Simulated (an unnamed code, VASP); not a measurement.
# SiC (V_Si-V_C (Si site 2) axial): VASP beside the unnamed code

One calculation is typed for both programs; each brings its own data sets. How far apart do they land? The cell is taken from a series of runs on this material, whose earlier steps may have relaxed, scaled, displaced or heated it; both programs get it as it stands.

Program: the unnamed code. Level of theory: plane waves, with VASP 6.6.1 beside it; r2SCAN. Results are calculated unless marked as measured.

### 1. Set-up

The cell holds 94 atoms: 47 Si and 47 C. Its edges and angles: a = 10.718 Å, b = 10.718 Å, c = 10.129 Å, α = 90.0°, β = 90.0°, γ = 120.0°. It derives from SiC (SiC (P6_3mc)). Nearest the centre at fractional (0.667, 0.500, 0.844): Si45 at 2.41 Å, Si35 at 2.41 Å, Si47 at 2.41 Å, C87 at 2.56 Å, C76 at 2.56 Å, C89 at 2.57 Å, C59 at 3.21 Å, C93 at 3.21 Å.

### 2. The unnamed code: single point, r2SCAN

The unnamed code runs on its default PAW (the set named soft_2) files.

With cell and atoms fixed, the geometry can't cause a difference; cores, projectors, grids and the points listed under the comparison can.

The input, input.yaml:

```yaml
crystal:
  lattice:
    - [9.28241338, 5.35920398, 0.0]
    - [-9.28241348, 5.35920381, 0.0]
    - [0.0, 0.0, 10.12919782]
  atoms:
    - { symbol: Si, position: [0.00087857041, 0.00020526764, 0.50050062309] }
    - { symbol: Si, position: [0.1675515167, 0.3339874433, 0.50050069212] }
    - { symbol: Si, position: [0.33441012951, 0.16736730768, 0.50059904855] }
[... 5 atom lines left out ...]
    - { symbol: Si, position: [0.33540501879, 0.33466693414, 0.74839565558] }
    - { symbol: Si, position: [0.00048701531, -0.00045182355, 1.00049717613] }
    - { symbol: Si, position: [0.16820949954, 0.33425367787, 1.00049715966] }
    - { symbol: Si, position: [0.33338237795, 0.16633986408, 1.00056637755] }
[... 6 atom lines left out ...]
    - { symbol: C, position: [0.00063574352, 0.33362605226, 0.4380987237] }
[... 2 atom lines left out ...]
    - { symbol: C, position: [0.00073360225, 0.16702392495, 0.93761823904] }
    - { symbol: C, position: [0.16697793051, -6.463899e-05, 0.93796217083] }
    - { symbol: C, position: [0.33614921363, 0.3335217369, 0.93753863405] }
[... 1 atom line left out ...]
    - { symbol: Si, position: [0.16724801743, 0.83383569367, 0.50050069212] }
[... 1 atom line left out ...]
    - { symbol: Si, position: [0.00132838067, 0.83428573105, 0.24961278633] }
[... 2 atom lines left out ...]
    - { symbol: Si, position: [-0.00060548466, 0.66666168242, 0.74839565558] }
[... 1 atom line left out ...]
    - { symbol: Si, position: [0.33406617035, 0.83369012236, 0.74878973175] }
    - { symbol: Si, position: [0.00141715618, 0.50035725319, 1.00056637755] }
    - { symbol: Si, position: [0.16659003459, 0.83344394539, 1.00049715966] }
    - { symbol: Si, position: [0.33431251882, 0.66646092821, 1.00049717613] }
    - { symbol: C, position: [0.00081787359, 0.50035697247, 0.18722407892] }
    - { symbol: C, position: [0.16732288671, 0.83348749844, 0.18683210758] }
    - { symbol: C, position: [0.33426922701, 0.66714976944, 0.18683210442] }
[... 1 atom line left out ...]
    - { symbol: C, position: [0.16929466633, 0.83511743035, 0.68745519856] }
    - { symbol: C, position: [0.33263913882, 0.66749155569, 0.68745505113] }
    - { symbol: C, position: [0.00141959856, 0.83437680323, 0.43624063888] }
    - { symbol: C, position: [0.16736655669, 0.66708786923, 0.43809874006] }
    - { symbol: C, position: [0.33337993557, 0.50035697174, 0.43624063888] }
    - { symbol: C, position: [-0.0013496795, 0.66477229033, 0.93753863405] }
    - { symbol: C, position: [0.16782160362, 0.50035719756, 0.93796217083] }
[... 2 atom lines left out ...]
    - { symbol: Si, position: [0.66739976706, 0.33420472793, 0.50208266987] }
[... 2 atom lines left out ...]
    - { symbol: Si, position: [0.66739976706, 0.16642802218, 0.24961266595] }
[... 5 atom lines left out ...]
    - { symbol: Si, position: [0.66739976706, 0.3319830098, 1.00160015231] }
[... 3 atom lines left out ...]
    - { symbol: C, position: [0.83419255273, 0.16722638072, 0.18683199084] }
[... 5 atom lines left out ...]
    - { symbol: C, position: [0.83413068751, 0.00032369173, 0.43809869573] }
[... 3 atom lines left out ...]
    - { symbol: Si, position: [0.5012477899, 0.50035699247, 0.50208363298] }
[... 2 atom lines left out ...]
    - { symbol: Si, position: [0.50083281476, 0.83385171801, 0.25026102889] }
[... 1 atom line left out ...]
    - { symbol: Si, position: [0.8345473067, 0.50035743737, 0.25120858461] }
[... 2 atom lines left out ...]
    - { symbol: Si, position: [0.49903083199, 0.50035809374, 1.00159945977] }
[... 1 atom line left out ...]
    - { symbol: Si, position: [0.83576870213, 0.66872702881, 1.00159945977] }
    - { symbol: C, position: [0.50189221652, 0.50035719131, 0.1869739382] }
[... 1 atom line left out ...]
    - { symbol: C, position: [0.83290731761, 0.66586474186, 0.1869739382] }
    - { symbol: C, position: [0.48369075975, 0.50035707529, 0.68207830575] }
    - { symbol: C, position: [0.66739976706, 0.83369338012, 0.68743688781] }
    - { symbol: C, position: [0.85110877438, 0.68406608261, 0.68207830575] }
[... 1 atom line left out ...]
    - { symbol: C, position: [0.66739976706, 0.66700668193, 0.43824101423] }
    - { symbol: C, position: [0.83404941853, 0.50035695647, 0.4382404245] }
    - { symbol: C, position: [0.50298414808, 0.66719358206, 0.93753840622] }
    - { symbol: C, position: [0.83181538605, 0.83160920105, 0.93753840622] }
  host:
    repeats: [2, 2, 1]
    atoms:
      - { symbol: Si, position: [0.0, 0.0, 0.49984857] }
      - { symbol: Si, position: [0.33333333, 0.66666667, 0.49984857] }
      # ... 22 more atoms of the perfect host
basis:
  ecutwfc: 500
  xc_grid: 2
hamiltonian:
  xc: r2scan
kpoints:
  mp_grid: { grid: [1, 1, 1] }
magnetization:
  spin_polarized: true
  initial_magnetization: 2
  spin_locking: { lock_magnetization: hard }
scf:
  occupations: { method: fermi_dirac, width: 0.01 }
  max_iter: 60
  n_extra_bands: 16
  lower_state_search: "off"
output:
  forces: true
  eigenvalues: true
checkpoint:
  write: "../exc0_q0_M2.r2scan.e0.run"
  compress: false
  write_wavefunctions: true
  write_every: 100000
```

Launch:

```console
> dft run input.yaml --threads 4 --pin off --max-ram 14131MiB --backend cpu --events-out ev --progress --plain --runs-dir out
```

The log of the run:

```text
Warning: the atoms were moved onto the symmetric positions of the space group found under crystal.symmetry.tolerance 1.0e-5 (fractional; no operation is sought that the atoms, as they stand in a round, miss by more than twice it, and no atom is moved by as much as it), and the run uses the moved positions. Before a round's move an operation carried an atom to 4.93e-5 Å from where it should land, the largest such dist [...]
[...]
atom   1  Si    -0.01707094     0.00717311    -0.05525525
  atom   2  Si     0.00232337    -0.01837043    -0.05525525
  atom   3  Si     0.00000000    -0.00941428    -0.01387768
  atom   4  Si     0.00070670    -0.01192392     0.01648708
  atom   5  Si    -0.01067977     0.00534994     0.01648708
  atom   6  Si     0.01067977     0.00534994     0.01648708
  atom   7  Si     0.00000000     0.00000000     0.04477021
  atom   8  Si    -0.00000000     0.06585107    -0.00786809
  atom   9  Si     0.04535984    -0.20021939     0.00041974
  atom  10  Si     0.01249333     0.03532611     0.03422480
  atom  11  Si    -0.03683997    -0.00684352     0.03422480
  atom  12  Si    -0.00000000     0.01460628     0.02911893
  atom  13  C     -0.00834735     0.00021266    -0.03471929
  atom  14  C      0.00398951    -0.00733535    -0.03471929
  atom  15  C      0.00000000    -0.00324960    -0.00833141
  atom  16  C     -0.00215013    -0.25919410     0.00144161
  atom  17  C      0.22554374     0.12773499     0.00144161
  atom  18  C      0.00000000    -0.01888215    -0.01521991
  atom  19  C      0.00093679    -0.00790586     0.00850664
  atom  20  C     -0.00731507     0.00314165     0.00850664
  atom  21  C      0.00731507     0.00314165     0.00850664
  atom  22  C     -0.00000000    -0.00000000    -0.03318693
  atom  23  C      0.00000000    -0.01361299     0.00818409
  atom  24  C      0.04153937     0.07812644    -0.01465708
[...]
atom  87  C      0.30366782     0.17532270    -0.12405428
  atom  88  C     -0.01635242     0.00944107    -0.01521991
  atom  89  C      0.00000000    -0.35064539    -0.12405428
  atom  90  C     -0.00093679    -0.00790586     0.00850664
  atom  91  C      0.01550892    -0.00895408     0.01017319
  atom  92  C     -0.01550892    -0.00895408     0.01017319
  atom  93  C      0.08842917    -0.00308907    -0.01465708
  atom  94  C      0.04688979    -0.07503737    -0.01465708
  max |Σ_I F_I| component: 3.99e-2 eV/Å
--- Band table (eV) ---
  k-point 0 ↑: bands = ["-7.1725", "-5.9772", "-5.9472", "-5.8049", "-5.8049", "-5.7867", "-5.7714", "-5.7714", "-5.4426", "-4.6714", "-4.6714", "-4.6485", "-4.6304", "-4.6304", "-4.6196", "-4.6196", "-4.6126", "-4.5834", "-4.5834", "-4.3014", "-4.1711", "-3.7813", "-3.7813", "-3.6306", "-3.5682", "-3.2489", "-3.2489", "-2.9864", "-2.9729", "-2.9729", "-2.9313", "-2.7361", "-2.7361", "-2.6717", "-2.5656", "-2.5656",  [...]
  k-point 0 ↓: bands = ["-7.1554", "-5.9525", "-5.9322", "-5.7864", "-5.7864", "-5.7770", "-5.7455", "-5.7455", "-5.4147", "-4.6295", "-4.6295", "-4.6265", "-4.6231", "-4.6231", "-4.6104", "-4.6037", "-4.6037", "-4.5197", "-4.5197", "-4.2713", "-4.1101", "-3.7493", "-3.7493", "-3.5874", "-3.5052", "-3.2428", "-3.2428", "-2.9563", "-2.9176", "-2.9176", "-2.9006", "-2.7133", "-2.7133", "-2.6663", "-2.5487", "-2.5487",  [...]
```

Elapsed: 46 s, on 4 threads of Arm Neoverse V2, shared host; peak memory 2.3 GiB.

### 3. VASP: single point, r2SCAN

The same cell, functional, mesh and smearing now go to VASP, with its own data sets.

Lines of VASP's logs that name or quote its potential files are left out.

The input, INCAR:

```
SYSTEM = SiC
PREC = Accurate
ENCUT = 580
EDIFF = 1E-06
NELM = 200
ISMEAR = -1
SIGMA = 0.01
LREAL = Auto
ALGO = Normal
METAGGA = R2SCAN
LASPH = .TRUE.
NBANDS = 256
ISPIN = 2
MAGMOM = -0 -0 -0 -0 -0 -0 0 0 -0 0 0 -0 -0 -0 -0 0 -0 0 -0 0 0 -0 0 0 -0 -0 -0 -0 0 -0 -0 0 -0 0 0 0 -0 -0 -0 -0 -0 -0 -0 -0 0 -0 0 0 0 -0 0.03 0.03 0 0 0 0 -0 0 0 -0 0 0 0 0.03 0.03 0.02 0 0.02 0 0 -0 0 -0 0 0.03 0.3 0.03 0 0.02 0 0 0 0 -0 -0 -0 0.3 0 0.3 0 0 0 0 0
LORBIT = 11
LWAVE = .FALSE.
LCHARG = .FALSE.
ISIF = 2
NUPDOWN = 2
GGA_COMPAT = .FALSE.
LMIXTAU = .TRUE.
NCORE = 2
```

The input, POSCAR:

```
SiC
1.0
    9.2824133794      5.3592039794      0.0000000000
   -9.2824134800      5.3592038053      0.0000000000
    0.0000000000      0.0000000000     10.1291978199
Si C
47 47
Direct
    0.0008784497      0.0002052812      0.5005006281
    0.1675512492      0.3339873090      0.5005006281
    0.3344099782      0.1673672283      0.5005991292
[... 5 atom lines left out ...]
    0.3354045517      0.3346666959      0.7483953902
    0.0004868116      0.9995478492      0.0004971065
    0.1682086812      0.3342531029      0.0004971065
    0.3333823225      0.1663395727      0.0005663288
[... 6 atom lines left out ...]
    0.9993947285      0.6666617843      0.7483953902
[... 2 atom lines left out ...]
    0.0014169577      0.5003568903      0.0005663288
    0.1665905990      0.8334440618      0.0004971065
    0.3343124686      0.6664606776      0.0004971065
[... 1 atom line left out ...]
    0.6673996401      0.3342048173      0.5020833120
[... 1 atom line left out ...]
    0.5002523961      0.3332096463      0.2512087390
[... 2 atom lines left out ...]
    0.5017094457      0.1683618019      0.7483953902
[... 1 atom line left out ...]
    0.8330898345      0.3340519963      0.7483953902
    0.5012958528      0.0011659314      0.0004971065
    0.6673996401      0.3319859056      0.0015996906
    0.8335034275      0.1672697188      0.0004971065
    0.5012475671      0.5003568903      0.5020833120
    0.6673996401      0.8333465522      0.5005991292
    0.8335517131      0.6665089633      0.5020833120
[... 1 atom line left out ...]
    0.6673996401      0.6675041343      0.2512087390
    0.8345468841      0.5003568903      0.2512087390
    0.5010947461      0.6660470847      0.7483953902
    0.8337045341      0.8323519787      0.7483953902
    0.4990286554      0.5003568903      0.0015996906
    0.6673996401      0.8343742079      0.0005663288
    0.8357706248      0.6687278750      0.0015996906
[... 2 atom lines left out ...]
    0.3339816265      0.1669388767      0.1872240861
[... 2 atom lines left out ...]
    0.3340632334      0.1670204836      0.6874368069
[... 5 atom lines left out ...]
    0.3361481809      0.3335208622      0.9375383276
[... 3 atom lines left out ...]
    0.0007360468      0.5003568903      0.6874368069
[... 5 atom lines left out ...]
    0.9986510993      0.6647723214      0.9375383276
[... 3 atom lines left out ...]
    0.6673996401      0.3348493202      0.1869739000
[... 2 atom lines left out ...]
    0.6673996401      0.3166475838      0.6820779340
[... 1 atom line left out ...]
    0.5007499640      0.3337072142      0.4382406211
[... 2 atom lines left out ...]
    0.5005636120      0.1691054311      0.9375383276
[... 1 atom line left out ...]
    0.8342356682      0.3359414592      0.9375383276
    0.5018920700      0.5003568903      0.1869739000
[... 1 atom line left out ...]
    0.8329072102      0.6658644603      0.1869739000
    0.4836903336      0.5003568903      0.6820779340
    0.6673996401      0.8336932970      0.6874368069
    0.8511089466      0.6840661968      0.6820779340
[... 1 atom line left out ...]
    0.6673996401      0.6670065664      0.4382406211
    0.8340493162      0.5003568903      0.4382406211
    0.5029842090      0.6671929184      0.9375383276
    0.8318150712      0.8316083495      0.9375383276
```

The input, KPOINTS:

```
Automatic mesh
0
Gamma
1 1 1
0 0 0
```

Potentials, in the order of the species: Si and C (PBE family, release 64).

Launch:

```console
> mpirun -np 8 vasp_gam
```

The log of the run:

```text
[banner, memory and clock lines left out]
running    8 mpi-ranks, on    1 nodes
[...]
|                                                                             |
|               ----> ADVICE to this user running VASP <----                  |
|                                                                             |
|     You enforced a specific xc type in the INCAR file but a different       |
|     [... a line on the potential file left out ...]
|     I HOPE YOU KNOW WHAT YOU ARE DOING!                                     |
|                                                                             |

 LDA part: xc-table for (None), standard interpolation
 POSCAR, INCAR and KPOINTS ok, starting setup
[...]
entering main loop
       N       E                     dE             d eps       ncg     rms          rms(c)
DAV:   1     0.222778399397E+04    0.22278E+04   -0.21456E+05  1024   0.158E+03
DAV:   2    -0.758749368383E+03   -0.29865E+04   -0.28005E+04  1336   0.299E+02
DAV:   3    -0.103226988944E+04   -0.27352E+03   -0.26964E+03  1232   0.864E+01
DAV:   4    -0.103992695157E+04   -0.76571E+01   -0.76146E+01  1248   0.160E+01
[...]
DAV:  18    -0.899885864264E+03   -0.28047E-04   -0.30396E-05  1144   0.105E-02    0.624E-03
DAV:  19    -0.899885869071E+03   -0.48070E-05   -0.78815E-06  1152   0.541E-03    0.689E-03
DAV:  20    -0.899885869262E+03   -0.19179E-06   -0.89355E-07   624   0.246E-03
   1 F= -.89988587E+03 E0= -.89988587E+03  d E =-.488043E-12  mag=     2.0000
```

Parts of OUTCAR (step 3):

```text
  FREE ENERGIE OF THE ION-ELECTRON SYSTEM (eV)
  ---------------------------------------------------
  free  energy   TOTEN  =      -899.8858692625 eV

  energy  without entropy=     -899.8858692625  energy(sigma->0) =     -899.88586926

 magnetization (x)
# of ion       s       p       d       tot
------------------------------------------
    1       -0.000  -0.000   0.000  -0.001
    2       -0.000  -0.000   0.000  -0.001
    3       -0.000  -0.000   0.000  -0.000
    4       -0.000  -0.000   0.000  -0.000
    5       -0.000  -0.000   0.000  -0.000
    6       -0.000  -0.000   0.000  -0.000
    7       -0.001   0.006   0.000   0.004
    8       -0.000   0.001   0.000   0.000
    9       -0.002  -0.006   0.000  -0.008
   10        0.000   0.001   0.000   0.001
   11        0.000   0.001   0.000   0.001
   12       -0.000  -0.000   0.000  -0.000
   13       -0.000  -0.000   0.000  -0.000
[...]
--------------------------------------------------
tot          0.083   0.974   0.000   1.056
```

The PAW data sets were made with PBE, which is usual practice but a small mismatch for other functionals.

### 4. Side by side

Known differences besides the potentials themselves: VASP starts from the moments at which the unnamed code ended; VASP keeps PBE cores, the unnamed code makes them for the functional; the cutoff is 500 eV in the unnamed code and 580 eV in VASP (PREC = Accurate, projectors in real space); site moments are counted in spheres of each program's own size. Total energies have different zeros and are not compared.

The two programs side by side:

```csv
quantity,unnamed code,VASP,difference
"total moment, fixed by the input (μB)",2.00,2.00,0.00
moment on C87 (μB),0.30,0.29,+0.01
moment on C89 (μB),0.30,0.29,+0.01
moment on C76 (μB),0.30,0.29,+0.01
```

Forces on 10 of the 94 atoms, those with the largest forces and the largest differences (eV/Å; atoms numbered as in POSCAR):

```csv
atom,"unnamed code x, y, z","VASP x, y, z"
Si35,"0.026, -0.015, 0.241","0.039, -0.023, 0.254"
Si45,"-0.026, -0.015, 0.241","-0.039, -0.023, 0.254"
Si47,"0.000, 0.030, 0.241","0.000, 0.045, 0.254"
C51,"-0.002, -0.259, 0.001","-0.004, -0.259, 0.005"
C52,"0.226, 0.128, 0.001","0.226, 0.126, 0.005"
C64,"0.002, -0.259, 0.001","0.004, -0.259, 0.005"
C65,"0.223, 0.131, 0.001","0.222, 0.133, 0.005"
C76,"-0.304, 0.175, -0.124","-0.300, 0.173, -0.126"
C87,"0.304, 0.175, -0.124","0.300, 0.173, -0.126"
C89,"0.000, -0.351, -0.124","0.000, -0.347, -0.126"
```

The forces differ by 4.2 meV/Å r.m.s., which is 5.7 % of the r.m.s. force of 0.073 eV/Å (both taken over all components).

### 5. What came out

```
r.m.s. force difference (single point, r2SCAN) : 4.2 meV/Å
```

The r.m.s. force difference is 4.2 meV/Å (single point, r2SCAN), within the 12 meV/Å picked in this series as the mark of a large difference. Such differences can come from data sets, numerical settings and the points named under the comparisons, not from the functional's error against experiment.

[Lines on the potential files, build, host, timing and source positions are cut from VASP's logs without a mark.]

[Logs are printed without paths, hosts, clocks, repeated set-up lines and the standing remarks that a program may print on its own settings, such as how far it seeks lower states.]

[Hosts, paths, dates, database ids (printed as entryN), source tags and the programs' standing remarks are cut or masked in the printed files.]

[VASP runs that did not converge can be left out without a line of their own.]
